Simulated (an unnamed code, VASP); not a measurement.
# One calculation of Cr, two programs

```
Cr
1.0
    -1.41260    1.41260    1.41260
     1.41260   -1.41260    1.41260
     1.41260    1.41260   -1.41260
Cr
1
Direct
  0.00000 0.00000 0.00000
```

Alike in both runs: task single point; functional LDA; k mesh 26 × 26 × 26; occupations fermi-dirac, width 0.1 eV; no spin polarisation.

|  | VASP | unnamed code |
| --- | --- | --- |
| version | VASP 6.6.1 | unnamed code |
| potentials or method | VASP PAW LDA potentials, release 64 (Cr_pv) | plane waves (420 eV) with PAW, scalar-relativistic |
| plane-wave cutoff (eV) | 520 | 420 |
| valence electrons in the cell | 12 | 14 |

```csv
,VASP,unnamed code,unnamed code less VASP
pressure (GPa),-10.7,-10.8,-0.02
```

The two sets of potentials don't hold the same shells in valence. The unnamed code warned: «pseudo_functional_mismatch».

Caveats: the run has no spin polarisation. Spin polarisation is off, so any magnetic state and its effect on volume and gap are missing.
